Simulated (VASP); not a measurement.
# SiCH₆: convergence, saddle point by the improved dimer method

SiCH₆, molecule in box, 8 atoms in the cell. PBE, improved dimer method; PAW potentials C, Si, H (PBE set). VASP 6.6.1.

Wanted: barrier within 0.005 eV; imaginary frequency within 25 cm⁻¹.

Path: methyl rotation in CH3SiH3.

The series start from Force threshold EDIFFG (eV/Å): -0.02; Electronic threshold EDIFF (eV): 1e-7; Difference formula and dimer length: forward, 0.01 A; Step settings: default; Least rotation MINROT (rad): default. Each series keeps the choices made before it, and each single choice may use up half of a tolerance. Times cover all steps of a run.

## Force threshold EDIFFG (eV/Å)

| Force threshold EDIFFG (eV/Å) | Barrier (eV) | Imaginary frequency (cm⁻¹) | Time (s) |
|---|---|---|---|
| -0.1 | 0.0618 | 183 | 218 |
| -0.05 | 0.0616 | 171 | 220 |
| -0.02 | 0.0607 | 192 | 243 |
| -0.01 | 0.0607 | 189 | 264 |
| -0.005 (reference) | 0.0607 | 185 | 293 |

Chosen: -0.02, the loosest value from which every tighter one stays within half of the tolerance.

## Electronic threshold EDIFF (eV)

| Electronic threshold EDIFF (eV) | Barrier (eV) | Imaginary frequency (cm⁻¹) |
|---|---|---|
| 0.0001 | no result | no result |
| 1e-5 | 0.0607 | 190 |
| 1e-6 | 0.0607 | 193 |
| 1e-7 | 0.0607 | 192 |
| 1e-8 (reference) | 0.0607 | 193 |

Chosen: 1e-5.

## Difference formula and dimer length

| Difference formula and dimer length | Barrier (eV) | Imaginary frequency (cm⁻¹) |
|---|---|---|
| forward, 0.01 A | 0.0607 | 190 |
| central, 0.01 A | 0.0607 | 184 |
| forward, 0.003 A | no result | no result |
| forward, 0.03 A | 0.0607 | 194 |
| central, 0.03 A | 0.0607 | 186 |

Chosen: forward, 0.01 A.

## Step settings

| Step settings | Barrier (eV) | Imaginary frequency (cm⁻¹) |
|---|---|---|
| default | 0.0607 | 190 |
| STEP_MAX 0.2 | 0.0607 | 190 |
| STEP_MAX 0.3, STEP_SIZE 0.03 | 0.0607 | 184 |
| STEP_MAX 0.05 | 0.0607 | 190 |

Chosen: default.

## Least rotation MINROT (rad)

| Least rotation MINROT (rad) | Barrier (eV) | Imaginary frequency (cm⁻¹) | Time (s) |
|---|---|---|---|
| default | 0.0607 | 190 | 239 |
| 0.05 | 0.0607 | 196 | 225 |
| 0.001 | 0.0607 | 189 | 232 |

Chosen: default.

## All choices together

| Input | Barrier (eV) | Imaginary frequency (cm⁻¹) |
|---|---|---|
| the axis left out of POSCAR (naive) | crashed | crashed |
| chosen settings | 0.0607 | 190 |
| reference settings throughout | 0.0607 | 184 |

The tolerance is met.

## The input

INCAR.step1:
```
SYSTEM = SiH6C
ALGO = Normal
EDIFF = 1E-7
EDIFFG = -0.005
ENCUT = 400
IBRION = 2
ISIF = 2
ISMEAR = 0
ISYM = 0
LASPH = .TRUE.
LCHARG = .FALSE.
LREAL = .FALSE.
LWAVE = .FALSE.
NELM = 100
NSW = 100
POTIM = 0.5
PREC = Normal
SIGMA = 0.01
```

INCAR.step2, as INCAR.step1 but for:
```
- EDIFFG = -0.005
- IBRION = 2
- ISIF = 2
- NSW = 100
- POTIM = 0.5
+ IBRION = 5
+ NFREE = 2
+ NSW = 1
+ POTIM = 0.015
```

INCAR.step3, as INCAR.step2 but for:
```
- EDIFF = 1E-7
- IBRION = 5
- NFREE = 2
- NSW = 1
- POTIM = 0.015
+ EDIFF = 1E-5
+ EDIFFG = -0.02
+ IBRION = 44
+ NSW = 600
```

KPOINTS:
```
k-points
0
Gamma
  1 1 1
```

POSCAR.step1:
```
SiH6C
1.0
    9.0000000000      0.0000000000      0.0000000000
    0.0000000000      9.5000000000      0.0000000000
    0.0000000000      0.0000000000     10.0000000000
C Si H
1 1 6
Direct
    0.5000000000      0.5000000000      0.3994374500
    0.5000000000      0.5000000000      0.5874543500
    0.5000000000      0.3926566316      0.3602477500
    0.4018733333      0.5536716842      0.3602477500
    0.5981266667      0.5536716842      0.3602477500
    0.5000000000      0.6464456842      0.6397522500
    0.3661284444      0.4267771579      0.6397522500
    0.6338715556      0.4267771579      0.6397522500
```

POSCAR.step2:
```
SiH6C
1.0
    9.0000000000      0.0000000000      0.0000000000
    0.0000000000      9.5000000000      0.0000000000
    0.0000000000      0.0000000000     10.0000000000
C Si H
1 1 6
Direct
    0.5000000000      0.5000000000      0.3994374500
    0.5000000000      0.5000000000      0.5874543500
    0.5000000000      0.3926566316      0.3602477500
    0.4018733333      0.5536716842      0.3602477500
    0.5981266667      0.5536716842      0.3602477500
    0.3661284459      0.5732228421      0.6397522500
    0.4999999993      0.3535543146      0.6397522500
    0.6338715548      0.5732228433      0.6397522500
```

POSCAR.step3:
```
SiH6C
1.0
    9.0000000000      0.0000000000      0.0000000000
    0.0000000000      9.5000000000      0.0000000000
    0.0000000000      0.0000000000     10.0000000000
C Si H
1 1 6
Direct
    0.5000000000      0.5000000000      0.3994374500
    0.5000000000      0.5000000000      0.5874543500
    0.5000000000      0.3926566316      0.3602477500
    0.4018733333      0.5536716842      0.3602477500
    0.5981266667      0.5536716842      0.3602477500
    0.3661284459      0.5732228421      0.6397522500
    0.4999999993      0.3535543146      0.6397522500
    0.6338715548      0.5732228433      0.6397522500

    0.0018280073     -0.0000028970      0.0000011588
   -0.0000939686      0.0000003789     -0.0000003789
    0.5408268306     -0.0000040001      0.0000030001
   -0.2664268428     -0.4654534605     -0.0009690176
   -0.2664278428      0.4654494604      0.0009660176
    0.1043748972      0.1812522946     -0.0007760141
   -0.2115438452      0.0000000000      0.0000000000
    0.1043748972     -0.1812492946      0.0007710140
```

POSCAR.step4:
```
SiH6C
1.0
    9.0000000000      0.0000000000      0.0000000000
    0.0000000000      9.5000000000      0.0000000000
    0.0000000000      0.0000000000     10.0000000000
C Si H
1 1 6
Direct
    0.4999998560      0.4999943091      0.3985698790
    0.4999999616      0.5000078906      0.5875089910
    0.4999816475      0.3921301371      0.3590080032
    0.4013859719      0.5539508018      0.3590133040
    0.5986322884      0.5539209289      0.3590131222
    0.3657568445      0.5734090771      0.6412586668
    0.5000075722      0.3531655323      0.6412611963
    0.6342356239      0.5734213234      0.6412586377
```

Commands (each step's output is kept before the next begins):
```
cat potpaw_PBE.64/C/POTCAR potpaw_PBE.64/Si/POTCAR potpaw_PBE.64/H/POTCAR > POTCAR
cp INCAR.step1 INCAR
cp POSCAR.step1 POSCAR
mpirun -np 4 vasp_gam > vasp.out
cp INCAR.step2 INCAR
cp POSCAR.step2 POSCAR
mpirun -np 4 vasp_gam > vasp.out
# the block under the positions in POSCAR is the starting axis: the most unstable mode of the Hessian, divided by the root of the mass
cp INCAR.step3 INCAR
cp POSCAR.step3 POSCAR
mpirun -np 4 vasp_gam > vasp.out
# POSCAR: the saddle point
cp INCAR.step2 INCAR
cp POSCAR.step4 POSCAR
mpirun -np 4 vasp_gam > vasp.out
```

The chosen input took VASP 6.6.1 239 s on 4 cores (Intel Xeon 6975P-C (Granite Rapids)), a shared host.
